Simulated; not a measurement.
Theory: DFT PBE, scalar-relativistic, plane waves, PAW. Settings: cutoff 420 eV, Γ-centred meshes spaced at most about 0.3 Å⁻¹ (2π included), Gaussian smearing. No spin polarisation in the final relaxations.

These are static total energies at zero pressure.

Compare these two cells of Zn4Se3S, each relaxed at this level.

A.

```
CELL_PARAMETERS angstrom
4.00154 0.00000 0.00000
0.00000 8.00889 0.00000
0.00000 0.00000 5.65693
ATOMIC_POSITIONS crystal
Zn 0.00000 0.74071 0.99347
Zn 0.50000 0.50000 0.51769
Zn 0.00000 0.25929 0.99347
Zn 0.50000 0.00000 0.49475
Se 0.50000 0.74483 0.25012
Se 0.50000 0.25517 0.25012
Se 0.00000 0.00000 0.75089
S 0.00000 0.50000 0.74947
```

B.

```
CELL_PARAMETERS angstrom
5.65905 0.00000 0.00000
0.00000 5.65905 0.00000
0.00000 0.00000 5.65905
ATOMIC_POSITIONS crystal
Zn 0.75656 0.75656 0.75656
Zn 0.75656 0.24344 0.24344
Zn 0.24344 0.75656 0.24344
Zn 0.24344 0.24344 0.75656
Se 0.50000 0.50000 0.00000
Se 0.50000 0.00000 0.50000
Se 0.00000 0.50000 0.50000
S 0.00000 0.00000 0.00000
```

Task: Which placement of the atoms is lower in energy, and by how much?

Result: They are level within the accuracy (1 meV/atom apart, with A the lower in these runs). The two share one framework of sites and differ in which element sits where. A has Se and S ordered on zinc blende sites, space group Pmm2 (No. 25), 22.7 Å³/atom and a gap of 1.28 eV on its mesh; B has Se and S ordered on zinc blende sites, space group P-43m (No. 215), 22.7 Å³/atom and a gap of 1.32 eV. Counting S or Se atoms around Zn (for each partner element, those within 1.25 times its shortest distance or 1.15 times the sum of covalent radii, where it is the nearest in units of that sum or under 1.3), A and B both have Zn 4. Both come from invented guesses.

Kohn–Sham gaps at this level usually fall short of measured ones. Cells relaxed within their symmetry can be saddle points.

Run times: of two of the runs behind this (PBE cell relaxation; inputs of 8 atoms), the shorter needed 81 s of wall time and the longer 5.6 min, on one thread of Arm Neoverse V1. Launch command: `dft run input.yaml --threads 1 --pin off --max-ram 2560MiB --backend cpu --events-out ev --progress --plain --runs-dir out`. The hosts were shared, so the times are rough. The program was a development build.
